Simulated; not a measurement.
Structure: CdO, 4H polytype, at its r2SCAN minimum. It is hexagonal, P6_3mc (No. 186); a = 3.608 Å, c = 11.569 Å in the conventional setting, 16.30 Å³ an atom. Cd is surrounded by 4 O at 2.19–2.21 Å; Cd is surrounded by 4 O at 2.19–2.20 Å; O is surrounded by 4 Cd at 2.19–2.21 Å; O is surrounded by 4 Cd at 2.19–2.20 Å.

```
Cd O
1.0
     3.60809    0.00000    0.00000
    -1.80405    3.12470    0.00000
     0.00000    0.00000   11.56938
Cd O
4 4
Direct
  0.00000 0.00000 0.99836
  0.33333 0.66667 0.24863
  0.00000 0.00000 0.49836
  0.66667 0.33333 0.74863
  0.00000 0.00000 0.18926
  0.33333 0.66667 0.43875
  0.00000 0.00000 0.68926
  0.66667 0.33333 0.93875
```

3 runs of a plane-wave code on this cell differ in the functional (and in the settings that go with it). Levels are in eV from each run's valence top; v1 is the last filled band, c1 the first empty one.

Run A, mean stress +0.2 GPa (compression positive):
```
point     v5     v3     v1    c1    c2    c3
    Γ  -0.35  -0.05   0.00  1.04  3.47  3.62
    M  -1.34  -1.21  -0.77  5.90  6.08  6.72
    K  -1.85  -1.31  -1.10  7.78  7.78  7.79
    A  -0.61  -0.10  -0.10  2.04  2.04  4.99
```

Run B, mean stress 0.0 GPa (compression positive):
```
point     v5     v3     v1    c1    c2    c3
    Γ  -0.32  -0.06   0.00  0.10  2.49  2.63
    M  -1.26  -1.13  -0.72  4.84  5.08  5.69
    K  -1.74  -1.22  -1.04  6.61  6.63  6.63
    A  -0.57  -0.09  -0.09  1.20  1.20  3.92
```

Run C, mean stress -5.3 GPa (compression positive):
```
point     v5     v3     v1    c1    c2    c3
    Γ  -0.34  -0.32   0.00  0.00  2.03  2.17
    M  -1.27  -1.14  -0.73  4.17  4.46  5.07
    K  -1.78  -1.22  -1.04  5.88  5.97  5.97
    A  -0.57  -0.10  -0.10  0.87  0.87  3.34
```

Question: Match the runs to LDA, r2SCAN, HSE06.

Answer: A is HSE06, B is r2SCAN, C is LDA. In order of the gap: LDA 0, r2SCAN 0.10, HSE06 1.04 eV.

The calculation is spin-unpolarised, and the structure need not be a phase that has been made.

The runs are scalar-relativistic, without spin-orbit coupling.

The program warns that its thresholds are loose for a hybrid's stress.

Gaps or overlaps of about a tenth of an eV are at the limit of these meshes: between the points read a gap can be smaller or closed.

The meshes of the hybrids are coarse, so their gaps aren't converged to the digits shown.

Time and hardware: 6 timed runs behind this (inputs of 8 atoms) took 6.2 to 97 s of wall time each (median 24 s), on 4 threads of Intel Xeon Platinum 8488C (Sapphire Rapids). Of these: LDA single point, 6.2 s; r2SCAN single point, 10 s; r2SCAN relaxation, 38 s; HSE06 single point, 97 s. Launch command: `dft run input.yaml --threads 4 --pin off --max-ram 7372MiB --backend cpu --events-out ev --progress --plain --runs-dir out`. The times give a sense of scale, and aren't a controlled comparison. The hosts were shared, and the program was a development build.
